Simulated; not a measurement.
A single-point calculation of Sr₂ZrGeO₆ on the sites of the cubic perovskite structure (relaxed group P4/mmm) with a PAW code, at the level PBE+SOC. Cell and atoms come from a relaxation with r2SCAN.

Input file:
```yaml
crystal:
  lattice:
    - [4.0364938856, 0.0, 0.0]
    - [0.0, 4.0364938856, 0.0]
    - [0.0, 0.0, 7.8153180536]
  atoms:
    - { symbol: Sr, position: [0.0, 0.0, 0.7315881303] }
    - { symbol: Zr, position: [0.5, 0.5, 0.0] }
    - { symbol: O, position: [0.0, 0.5, 0.0] }
    - { symbol: O, position: [0.5, 0.0, 0.0] }
    - { symbol: O, position: [0.5, 0.5, 0.7314543246] }
    - { symbol: Sr, position: [0.0, 0.0, 0.2684118697] }
    - { symbol: Ge, position: [0.5, 0.5, 0.5] }
    - { symbol: O, position: [0.0, 0.5, 0.5] }
    - { symbol: O, position: [0.5, 0.0, 0.5] }
    - { symbol: O, position: [0.5, 0.5, 0.2685456754] }
kpoints:
  mp_grid: { grid: [6, 6, 4] }
  band_path:
    path:
      - [0.0, 0.0, 0.0]
      - [0.0, 0.5, 0.0]
      - [0.5, 0.5, 0.0]
      - [0.0, 0.0, 0.5]
      - [0.0, 0.5, 0.5]
      - [0.5, 0.5, 0.5]
    npoints: 1
hamiltonian:
  xc: pbe
scf:
  occupations: { method: fixed }
  n_extra_bands: 12
magnetization:
  noncollinear: true
  spin_orbit: true
output:
  forces: true
  stress: true
  eigenvalues: true
```

Command: `dft run input.yaml --threads 4 --pin off --max-ram 6451MiB --backend cpu --events-out ev --progress --plain --runs-dir out`.

Question: What wall time did it need on 4 threads of Intel(R) Xeon(R) Platinum 8488C (Sapphire Rapids) (shared host), and how much host memory at the peak?

Answer: About 25 s, with a peak of 1.4 GiB.

What the program printed (shortened):
```
scf.n_extra_bands = 12 over 82 filled bands (N_el = 82.0): the run solves 94 bands
Pseudopotential: Sr, paw_fr, valence charge 10, recommended cutoff 420 eV (normal)
Pseudopotential: Zr, paw_fr, valence charge 12, recommended cutoff 420 eV (normal)
Pseudopotential: O, paw_fr, valence charge 6, recommended cutoff 420 eV (normal)
Pseudopotential: Ge, paw_fr, valence charge 14, recommended cutoff 420 eV (normal)
Functional definition: PBE
Crystal: 10 atoms, lattice volume = 127.337 Å³
Basis set: ecut = 420 eV, 2491 PW (Γ)
Symmetry: 16 space group operations + 16 with time reversal
Magnetic group: BNS 123.340 (UNI 1000)
k-points: 30 of 144
SCF iter   1: HF=-18988.268724 eV  Δρ=6.45e-2  dr2=7.94e0
preconditioner: auto → Resta (q_TF=auto, 2.535 Å⁻¹)  ε∞=4.1  [insulator: Δε(μ)=1.080 eV  ℏωp=28.3 eV]
SCF iter   2: HF=-18987.062917 eV  Δρ=4.38e-2  dr2=3.31e0
SCF iter   3: HF=-18986.247376 eV  Δρ=1.64e-2  dr2=3.28e-1
SCF iter   4: HF=-18986.199036 eV  Δρ=5.35e-3  dr2=2.38e-2
SCF iter   5: HF=-18986.208276 eV  Δρ=1.67e-3  dr2=3.23e-3
SCF iter   6: HF=-18986.208565 eV  Δρ=8.31e-4  dr2=6.93e-4
SCF iter   7: HF=-18986.208560 eV  Δρ=2.24e-4  dr2=5.84e-5
SCF iter   8: HF=-18986.208884 eV  Δρ=9.37e-5  dr2=1.05e-5
SCF iter   9: HF=-18986.208891 eV  Δρ=2.23e-5  dr2=7.41e-7
SCF iter  10: HF=-18986.208892 eV  Δρ=1.40e-5  dr2=2.15e-7
SCF iter  11: HF=-18986.208892 eV  Δρ=9.04e-6  dr2=8.42e-8
SCF 1 converged in 11 iterations: F = -18986.208892 eV  dr2 = 8.42e-8
Free energy (F): -18986.208892 eV
Fermi energy:    9.714742 eV
--- Per-component energies (eV) ---
  E_band       = -287.739091
  E_kinetic    = 2001.001406
  E_local      = -6189.113681
  E_nonlocal   = 1192.237110
  E_hartree    = 2280.785879
  E_xc         = -1033.460239
  E_vxc        = -1154.207414
  E_paw        = -11320.019777
  E_vpaw       = -699.246841
  E_ewald      = -5917.654518
--- Forces (eV/Å), atoms counted from 1 ---
  atom   1  Sr      0.00000      0.00000      0.02010
  atom   2  Zr      0.00000      0.00000      0.00000
  atom   3  O       0.00000      0.00000      0.00000
  atom   4  O       0.00000      0.00000      0.00000
  atom   5  O       0.00000      0.00000      0.38683
  atom   6  Sr      0.00000      0.00000    -0.02010
  atom   7  Ge      0.00000      0.00000      0.00000
  atom   8  O       0.00000      0.00000      0.00000
  atom   9  O       0.00000      0.00000      0.00000
  atom  10  O       0.00000      0.00000    -0.38683
--- Stress (GPa, compression-positive) ---
        4.416795       0.000000       0.000000
        0.000000       4.416795       0.000000
        0.000000       0.000000       4.688334
  P = ⅓ Tr σ = 4.5073 GPa (45.073 kbar)
```

The file bands.tsv (bands near the Fermi energy, numbered from 0, rounded):
```tsv
# k_distance	band_72	band_73	band_74	band_75	band_76	band_77	band_78	band_79	band_80	band_81	band_82	band_83	band_84	band_85	band_86	band_87	band_88	band_89
# fermi_ev = 9.714742
# [0, 0, 0] at k_distance = 0.000000
# [0, 0.5, 0] at k_distance = 0.778297
# [0.5, 0.5, 0] at k_distance = 1.556595
# [0, 0, 0.5] at k_distance = 2.728380
# [0, 0.5, 0.5] at k_distance = 3.506677
# [0.5, 0.5, 0.5] at k_distance = 4.284975
# levels_relative_to = fermi_ev
0.000	-0.862	-0.862	-0.803	-0.803	-0.797	-0.797	-0.428	-0.428	-0.322	-0.322	2.279	2.279	3.513	3.513	4.089	4.089	4.143	4.143
0.778	-1.499	-1.499	-1.459	-1.459	-1.007	-1.007	-0.548	-0.548	-0.056	-0.056	4.474	4.474	4.960	4.960	6.110	6.110	6.451	6.451
1.557	-1.258	-1.258	-0.133	-0.133	-0.038	-0.038	-0.007	-0.007	0.000	0.000	5.788	5.788	5.855	5.855	6.438	6.438	6.520	6.520
2.728	-1.396	-1.396	-0.876	-0.876	-0.837	-0.837	-0.468	-0.468	-0.350	-0.350	3.380	3.380	3.521	3.521	4.284	4.284	4.340	4.340
3.507	-1.235	-1.235	-1.154	-1.154	-1.020	-1.020	-0.607	-0.607	-0.240	-0.240	4.531	4.531	5.769	5.769	6.084	6.084	6.149	6.149
4.285	-1.139	-1.139	-0.416	-0.416	-0.404	-0.404	-0.095	-0.095	-0.074	-0.074	5.788	5.788	5.868	5.868	6.474	6.474	7.069	7.069
```
In order the rows are Γ, X, M, Z, R, A.

The PBE+SOC gap is indirect, 2.28 eV (M to Γ), below the direct gap of 2.60 eV at Γ. The gap is the least over the mesh and the extra points. With the atoms held, the mean pressure is +4.51 GPa (compression positive). The largest force is 0.39 eV/Å.

These are computed values for a non-magnetic cell that may be hypothetical; none is a measurement.
